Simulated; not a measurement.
# PRu, one cell by several methods

```
CELL_PARAMETERS angstrom
3.66574 0.00000 0.00000
-1.83287 3.17463 0.00000
0.00000 0.00000 6.11896
ATOMIC_POSITIONS crystal
Ru 0.33333 0.66667 0.00187
Ru 0.66667 0.33333 0.50187
P 0.33333 0.66667 0.37413
P 0.66667 0.33333 0.87413
```

Atoms are numbered in the order listed.

The cell was built from the wurtzite type and relaxed in the same program, and has space group P6_3mc; it needn't be a known or the stable phase.

Methods: DFT, PBE, PAW with the program's default frozen-core files, scalar-relativistic; DFT, PBE, all-electron PAW with datasets made for the crystal, scalar-relativistic; DFT, PBE, all-electron LAPW, scalar-relativistic.

For PAW: a Γ-centred 11×11×6 k mesh, Fermi–Dirac smearing of 0.03 eV, cutoff 420 eV, no spin polarisation. The crystal-made all-electron datasets (AE datasets) take a cutoff of 320 eV at this cell. LAPW targets a basis error of 1 meV/atom. The runs share mesh, smearing and spin set-up. Plane-wave (PAW) pressures include the program's estimate of the Pulay term.

Stress and pressure are positive in compression.

No spin–orbit coupling: at heavy atoms the gradients can be off by tens of per cent for that reason.

In a metal, gradients converge slowly with the k mesh: the values move by tens of per cent from one mesh to another, at times in sign, so only the comparison on one mesh counts.

Levels count from the Fermi level.

| quantity | PAW | AE datasets | LAPW |
| --- | --- | --- | --- |
| pressure (GPa) | 0.02 | 0.04 | 0.04 |
| highest filled level at H (eV) | -0.705 | -0.706 | -0.705 |
| lowest empty level at H (eV) | 0.098 | 0.099 | 0.099 |
| highest filled level at Γ (eV) | -0.651 | -0.650 | -0.650 |
| lowest empty level at Γ (eV) | 3.496 | 3.496 | 3.496 |
| highest filled level at K (eV) | -0.379 | -0.378 | -0.378 |
| lowest empty level at K (eV) | 1.243 | 1.244 | 1.244 |
| field gradient Vzz at Ru1 (10²¹ V/m²) | 2.70 | 2.74 | – |

PAW's pressure differs from the LAPW value by -0.02 GPa.

Run times: 3 timed runs behind this (inputs of 4 atoms) took 58 s to 3 min of wall time each, on one thread (processor not recorded). The program was a development build.
